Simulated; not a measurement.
**CsCl: a single-point run**

Aim: a sound single-point run of CsCl. The structure is shown as the input types it.

Computed with an electronic-structure code (density functional or hybrid calculation with the settings of its input, plane waves (as first typed), unless a step's input says otherwise).

## (1) The starting structure

It takes space group Pm-3m (No. 221, cubic). The conventional cell has a = 4.137 Å, b = 4.137 Å, c = 4.137 Å, α = 90.00°, β = 90.00°, γ = 90.00°. Around Cs (site symmetry m-3m) lie 8 Cl at 3.58 Å. Around Cl (site symmetry m-3m) lie 8 Cs at 3.58 Å.

The cell carries a charge of -2 e.

As a file:

```cif
data_structure
_symmetry_space_group_name_H-M 'Pm-3m'
_symmetry_Int_Tables_number 221
_cell_length_a 4.1368
_cell_length_b 4.1368
_cell_length_c 4.1368
_cell_angle_alpha 90.000
_cell_angle_beta 90.000
_cell_angle_gamma 90.000
_cell_volume 70.80
loop_
_atom_site_label
_atom_site_type_symbol
_atom_site_symmetry_multiplicity
_atom_site_Wyckoff_symbol
_atom_site_fract_x
_atom_site_fract_y
_atom_site_fract_z
_atom_site_occupancy
Cs1 Cs 1 a 0.00000 0.00000 0.00000 1
Cl1 Cl 1 b 0.50000 0.50000 0.50000 1
```

## (2) The calculation

input.yaml reads:

```yaml
crystal:
  lattice:
    - [4.136832457, 0.0, 0.0]
    - [0.0, 4.136832457, 0.0]
    - [0.0, 0.0, 4.136832457]
  atoms:
    - { symbol: Cs, position: [0.0, 0.0, 0.0] }
    - { symbol: Cl, position: [0.5, 0.5, 0.5] }
kpoints:
  mp_grid: { grid: [4, 4, 4] }
hamiltonian:
  xc: r2scan
scf:
  occupations: { method: fixed }
  n_extra_bands: 4
  max_iter: 84
output:
  forces: true
  stress: true
  eigenvalues: true
total_charge: -2
```

On the command line:

```sh
$ dft run input.yaml --threads 4 --pin off --max-ram 5529MiB --backend cpu --events-out ev --progress --plain --runs-dir out
```

Q: Will this input give a usable result? If not, why, and what should change?

This run ends as converged, with warnings (band overlap at count, metallic iterate, unresolved pair at count). Its log warns: «a fill by count may have filled part of one level: at k-index 9 the highest filled band, 10.954538 eV, and the lowest empty band, 10.954538 eV, stand 1.421e-14 eV apart ...»

The suspect setting: total_charge is -2. The typed charge changes the electron count, so this is no longer the system that was meant.

Run again and compare: delete total_charge (the default then holds).

The run behind this (2 atoms in its input) took 1.1 s of wall time on 4 threads of Arm Neoverse V2, with a peak memory of 0.45 GiB. The host was shared, and the program was a development build.
